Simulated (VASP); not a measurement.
Crystal: BeBr2.

```
Be Br
1.0
     3.48533    0.00000    0.00000
    -1.74266    3.01838    0.00000
     0.00000    0.00000    6.09968
Be Br
1 2
Direct
  0.00000 0.00000 0.00000
  0.33333 0.66667 0.22399
  0.66667 0.33333 0.77601
```

The cell was built by a generator and needn't be a form met in nature.

Base run:

| Property | Result |
| --- | --- |
| Program | VASP 6.6.1 |
| Functional | PBE |
| Potentials or basis | VASP PAW PBE potentials, release 64 (Be, Br) |
| Cutoff | 520 eV |
| k mesh | 6 × 6 × 4 |
| Occupations | gaussian, width 0.01 eV |
| Spin | no spin polarisation |

Its results: band gap on the k mesh 4.27 eV, indirect (least direct gap 4.75 eV); pressure 1.3 GPa; largest force 0.051 eV/Å.

Q: The run is repeated on the same cell with these changes: dispersion from none to D4. What comes out?

A: Band gap on the k mesh 4.27 eV, indirect (least direct gap 4.75 eV); pressure -0.4 GPa; largest force 0.049 eV/Å.

Dispersion adds attraction, which lowers the pressure at fixed volume and, as a term added to the energy, leaves the levels alone.

Caveats: this functional lacks dispersion, which binds the layers, so the pressure and a relaxed spacing across them are unreliable (some runs).

A k mesh can miss the band edges.

Wall-clock times with 3 atoms in the input: PBE single point, 26 s; PBE+D4 single point, 27 s. They ran on one MPI rank of AMD EPYC 7R43 (Zen 3). Launch command: `mpirun -np 1 vasp_std > vasp.out`. Each time covers all that its run computed. The hosts were shared, so the times are rough.
